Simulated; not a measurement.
# Al and In on the sites of rock salt: ordering energies of Al3InN4

All numbers below come from DFT PBE, scalar-relativistic, plane waves, PAW. All cells share a 420 eV cutoff and Γ-centred k meshes spaced at most about 0.3 Å⁻¹ (2π included). No spin polarisation.

All energies are static (0 K, no zero-point motion). Each row is a relaxed arrangement of Al and In on shared sites of the rock salt type. The column n gives the unlike atoms among the 12 nearest shared sites, averaged over those sites; energies count from the lowest row.

```json
{"row": "1", "space group": "P4/mmm (No. 123)", "source": "invented", "atoms": "8", "n (of 12)": "4.00", "V (Å³/atom)": "9.81", "gap on mesh (eV)": "2.11", "ΔE (meV/atom)": "0"}
{"row": "2", "space group": "Pm-3m (No. 221)", "source": "invented", "atoms": "8", "n (of 12)": "6.00", "V (Å³/atom)": "9.83", "gap on mesh (eV)": "1.88", "ΔE (meV/atom)": "?"}
{"row": "3", "space group": "I4/mmm (No. 139)", "source": "invented", "atoms": "8", "n (of 12)": "6.00", "V (Å³/atom)": "9.75", "gap on mesh (eV)": "2.20", "ΔE (meV/atom)": "14"}
```

The cell of row 2:

```yaml
crystal:
  lattice:
    - [4.28477, 0.00000, 0.00000]
    - [0.00000, 4.28477, 0.00000]
    - [0.00000, 0.00000, 4.28477]
  atoms:
    - { symbol: Al, position: [0.50000, 0.50000, 0.00000] }
    - { symbol: Al, position: [0.00000, 0.50000, 0.50000] }
    - { symbol: Al, position: [0.50000, 0.00000, 0.50000] }
    - { symbol: In, position: [0.00000, 0.00000, 0.00000] }
    - { symbol: N, position: [0.00000, 0.00000, 0.50000] }
    - { symbol: N, position: [0.50000, 0.00000, 0.00000] }
    - { symbol: N, position: [0.00000, 0.50000, 0.00000] }
    - { symbol: N, position: [0.50000, 0.50000, 0.50000] }
```

Q: Estimate the missing energy, and say where the row ranks.

A: 71 meV/atom, above row 3, the highest. The count n alone doesn't order these rows. Rows 2 and 3 share n and still differ by 57 meV/atom, so farther pairs, strain or a change of electronic state count too. Row 2: Around Al lie 6 N at 2.14 Å; around In lie 6 N at 2.14 Å; N on a site of symmetry 4/mmm is surrounded by 2 In at 2.14 Å and 4 Al at 2.14 Å; N on a site of symmetry m-3m is surrounded by 6 Al at 2.14 Å.

Kohn–Sham gaps at this level usually fall short of measured ones. Only small cells were tried; in real samples the shared sites are often disordered. Some candidate types were left out of the draw beforehand, so a known form may be missing.

Timing: 3 of the runs behind this (PBE cell relaxation; inputs of 8 atoms) needed 7.2 to 56 s of wall time each, on one thread of Intel Xeon Platinum 8259CL (Skylake/Cascade Lake). Launch command: `dft run input.yaml --threads 1 --pin off --max-ram 2560MiB --backend cpu --events-out ev --progress --plain --runs-dir out`. The hosts were shared, so the times are rough. The program was a development build.
